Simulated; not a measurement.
All numbers below come from DFT PBE, scalar-relativistic, plane waves, PAW. All cells share a 420 eV cutoff and Γ-centred k meshes spaced at most about 0.3 Å⁻¹ (about 0.25 or finer for metals, 2π included). No spin polarisation.

Each guess is relaxed in cell and atoms at zero pressure, on a coarse mesh first where it starts far from rest and then on a converged one. The steps can't lower the symmetry of the start, but it can rise. Energies are static (0 K, no zero-point motion).

Two unrelaxed guesses for La5N:

A.

```cif
data_structure
_symmetry_space_group_name_H-M 'P6/mmm'
_symmetry_Int_Tables_number 191
_cell_length_a 5.7178
_cell_length_b 5.7178
_cell_length_c 6.3644
_cell_angle_alpha 90.000
_cell_angle_beta 90.000
_cell_angle_gamma 120.000
_cell_volume 180.20
loop_
_atom_site_label
_atom_site_type_symbol
_atom_site_symmetry_multiplicity
_atom_site_Wyckoff_symbol
_atom_site_fract_x
_atom_site_fract_y
_atom_site_fract_z
_atom_site_occupancy
La1 La 3 f 0.50000 0.00000 0.00000 1
La2 La 2 e 0.00000 0.00000 0.73154 1
N1 N 1 a 0.00000 0.00000 0.00000 1
```

B.

```cif
data_structure
_symmetry_space_group_name_H-M 'F-43m'
_symmetry_Int_Tables_number 216
_cell_length_a 9.0221
_cell_length_b 9.0221
_cell_length_c 9.0221
_cell_angle_alpha 90.000
_cell_angle_beta 90.000
_cell_angle_gamma 90.000
_cell_volume 734.37
loop_
_atom_site_label
_atom_site_type_symbol
_atom_site_symmetry_multiplicity
_atom_site_Wyckoff_symbol
_atom_site_fract_x
_atom_site_fract_y
_atom_site_fract_z
_atom_site_occupancy
La1 La 4 d 0.25000 0.25000 0.75000 1
La2 La 16 e 0.37607 0.12393 0.37607 1
N1 N 4 b 0.50000 0.00000 0.00000 1
```

Question: Which guess leads to the lower structure, and by how much?

Answer: A ends lower, by 0.68 eV/atom. A: P6/mmm at 30.0 Å³/atom → P6/mmm at 50.4 Å³/atom; B: F-43m at 30.6 Å³/atom → F-43m at 32.1 Å³/atom. Counting La atoms around N (those within 1.25 times the shortest such distance or 1.15 times the sum of covalent radii, 1.27 where that leaves under three; a plus sign parts nearer from farther groups; the shortest distance is added where it exceeds 1.18 times the sum of covalent radii), the end of A has N 2+6 and the end of B has N 16 from 3.8 Å. End of A. Conventional cell: a = 6.204 Å, c = 9.078 Å. La on a site of symmetry mmm has 2 N at 3.10 Å, 4 La at 3.10 Å and 4 La at 3.79 Å; around La on a site of symmetry 6mm lie 1 N at 2.18 Å, 6 La at 3.79 Å and 1 La at 4.36 Å; N is surrounded by 2 La at 2.18 Å and 6 La at 3.10 Å. End of B. Conventional cell: a = 9.170 Å. La on a site of symmetry -43m is surrounded by 12 La at 3.80 Å and 4 N at 3.97 Å; La on a site of symmetry 3m has 6 La at 3.21–3.27 Å, 3 La at 3.80 Å and 3 N at 3.80 Å; around N lie 16 La at 3.80–3.97 Å.

Ends held by symmetry can be saddle points. Neither end is the lowest form computed: that has space group P-3m1 (No. 164) and lies 0.82 eV/atom below the better end. Even the lowest of the cells shown lies +0.38 eV/atom against the elements. Some types were kept out of the candidates beforehand, so the set may lack a known form.
